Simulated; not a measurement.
## GdBr3 in the BiF3-type structure

Computed with an electronic-structure code (plane waves, PAW, 420 eV cutoff): PBE, scalar-relativistic, collinear spin, Γ-centred 10×10×10 mesh, 0.05 eV Gaussian smearing. The datasets are the program's generated set soft_2.

```cif
data_structure
_symmetry_space_group_name_H-M 'P 1'
_symmetry_Int_Tables_number 1
_cell_length_a 5.2731
_cell_length_b 5.2731
_cell_length_c 5.2731
_cell_angle_alpha 60.000
_cell_angle_beta 60.000
_cell_angle_gamma 60.000
_cell_volume 103.68
loop_
_atom_site_label
_atom_site_type_symbol
_atom_site_fract_x
_atom_site_fract_y
_atom_site_fract_z
_atom_site_occupancy
Gd1 Gd 0.00000 0.00000 0.00000 1
Br1 Br 0.50000 0.50000 0.50000 1
Br2 Br 0.25000 0.25000 0.25000 1
Br3 Br 0.75000 0.75000 0.75000 1
```

The start was a prototype's sites filled with these elements. The Crystallography Open Database lists the compound in space group C2/m, so this is a trial structure.

| Quantity | Value |
| --- | --- |
| Space group | Fm-3m (No. 225) |
| Volume | 25.92 Å³/atom |
| Band gap | 0.41 eV |
| Smallest direct gap | 0.44 eV (over both spins) |
| f electrons (orthogonalised atomic orbitals) | Gd 7.22 |
| Formation energy from the elements (0 K, uncorrected) | -1.33 eV/atom |
| Pressure derivative B0′ | 4.8 |
| Elastically stable | no (eigenvalue of -3.6 GPa) |

Q: What does PBE give for the bulk modulus (Birch–Murnaghan)?

A: 47 GPa.

Q: Fill in the Bader charges (PBE).

A: Gd 1.95; Br -0.60, -0.68 e.

Q: What does PBE give for the site spin moments?

A: Gd 6.86; Br 0.06 μB.

Within 0.6 eV of the edges the projected states are 89 % Br 4p at the top of the valence band and 97 % Gd 4f at the bottom of the conduction band. Without a U the empty f levels lie too low, so this edge is partly the functional's doing; with a U it could pass to the Gd d band and the gap widen.

Bader charges against formal ones: Gd +1.95 (+3), Br −0.65 (−1). The cations give up 65 % of the formal charge; Bader charges stay under formal ones because the anions' density reaches into the cations' basins.

Semilocal functionals without a U place occupied f levels too high and empty ones too low, so gaps that touch them come out too small. Spin–orbit coupling, which matters for such heavy elements, is left out. The run wasn't fully tested for a lower electronic state. Site moments are of spin, integrated over atomic spheres. The moments were started parallel, and the real magnetic order may be another.

Cost: 9 of the runs behind this (inputs of 4 atoms) took 15 s to 4.3 min of wall time each (median 17 s), on 2 threads of Arm Neoverse V1. Among them: PBE single point (7 runs), 15 to 20 s each; PBE elastic-constant run, 4.3 min. Launch command: `dft run input.yaml --threads 2 --pin off --max-ram 2662MiB --backend cpu --events-out ev --progress --plain --runs-dir out`. Each time covers all that its run computed. The hosts were shared, and the program was a development build.
